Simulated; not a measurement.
The elements of this relaxed trial crystal are hidden behind letters.

```
lattice vectors (Å)
   3.0729    0.0000    0.0000
  -1.5365    2.6612    0.0000
   0.0000    0.0000    9.7663
fractional positions
X 0.0000 0.0000 0.6212
X 0.0000 0.0000 0.1212
X 0.6667 0.3333 0.3856
X 0.3333 0.6667 0.8856
Z 0.3333 0.6667 0.5051
Z 0.6667 0.3333 0.0051
```

Computed with an electronic-structure code, DFT PBE, scalar-relativistic, plane waves, PAW. The final run on the 6-atom cell used 420 eV, a Γ-centred 12×12×4 mesh, 0.10 eV smearing and no spin polarisation.

- Space group: P6_3mc (No. 186)
- Conventional cell: a = 3.073 Å, c = 9.766 Å
- Volume per atom: 13.31 Å³
- Density: 4.48 g/cm³
- Formation energy: −0.62 eV/atom
- Gap on the 12×12×4 mesh of the 6-atom cell: 0 eV (a metal)

Energies are uncorrected and count from the elements' standard states at the same level.

Question: X is a d-block element of period 4 and Z is a p-block element of period 2. Which elements are they?

Answer: X = Ti, Z = C, so the formula is Ti2C. Density times volume gives a mean mass of 4.48 × 13.31/1.6605 = 35.9 u per atom, and this set has 35.9 u. Among the elements that the hints allow, noble gases aside, only these give it. Ti on its first site is surrounded by 3 C at 2.11 Å and 12 Ti at 2.91–3.13 Å; around Ti on its second site lie 3 C at 2.12 Å and 12 Ti at 2.91–3.13 Å; C has 6 Ti at 2.11–2.12 Å.

The end has Cmc2_1 (No. 36) at a tolerance of 0.01 Å; the cell shown is made exact in the group found at 0.05 Å. Symmetry constrained the relaxation, so the result can be a saddle point. Another cell of the same search, in Fd-3m, lies 40 meV/atom lower, so this cell isn't the stable form at this level.

Wall times, where recorded: PBE single point (6 atoms), 73 s; PBE cell relaxation (3 runs, 6 to 12 atoms), 98 s to 7.7 min each. They ran on one thread of AMD EPYC (Zen 3). Launch command: `dft run input.yaml --threads 1 --pin off --max-ram 2560MiB --backend cpu --events-out ev --progress --plain --runs-dir out`. The times give a sense of scale, and aren't a controlled comparison. The hosts were shared, so the times are rough. The program was a development build.
